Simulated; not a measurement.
Runs of the program on LiAlH4. It takes space group P4/mmm (No. 123, tetragonal). The conventional cell has a = 3.322 Å, b = 3.322 Å, c = 5.775 Å, α = 90.00°, β = 90.00°, γ = 90.00°. Around Li (site symmetry 4/mmm) lie 8 H at 2.61 Å. Al (site symmetry 4/mmm) is surrounded by 6 H at 1.66 to 1.75 Å. Around H (site symmetry 4mm) lie 1 Al at 1.75 Å. H (site symmetry mmm) has 2 Al at 1.66 Å as nearest neighbours. The cell was built by a generator and needn't be a form met in nature.

| level | gap on the mesh (eV) | pressure (GPa) | relaxed volume (Å³/atom) |
| --- | --- | --- | --- |
| PBEsol | 1.53 | 0.0 | 10.45 |
| RPBE+D3(BJ) | 1.62 | 0.0 | 8.91 |
| RPBE | 2.09 | 0.0 | 10.92 |
| LDA | 1.37 | 0.0 | (a) |
| PBE | (b) | 0.0 | 10.62 |
| RPBE+D4 | 1.98 | 0.0 | 10.25 |

Alike in all rows: task relaxation of cell and atoms; potentials or basis built-in PAW; no spin polarisation; cell relaxed; k mesh 6 × 6 × 4; cutoff (eV) 420; smearing fermi-dirac 0.05 eV.

Problem. Fill in the values left out.

Solution. (a) 10.16; (b) 1.84.

Caveats: the plane-wave basis is chosen anew once the cell has moved, so the energies of steps on either side of that aren't comparable; the PAW data sets come from PBE, with cores solved anew for the run's functional, which leaves a small shift of forces and pressure (some runs); the potentials were made for another functional, which shifts forces and pressure (some runs); the volume moved by over 15 % (some runs).

A k mesh can miss the band edges.

Not every run made on this cell is shown here.

Wall-clock times with 6 atoms in the input: PBE cell relaxation, 1.9 s; PBEsol cell relaxation, 4.2 s; RPBE cell relaxation, 5.2 s; LDA cell relaxation, 6.2 s; RPBE+D3(BJ) cell relaxation, 7.8 s; RPBE+D4 cell relaxation, 8 s. They ran on 2 threads of AMD EPYC 7R13 (Zen 3). This isn't a like-for-like benchmark. The hosts were shared, and the program was a development build.
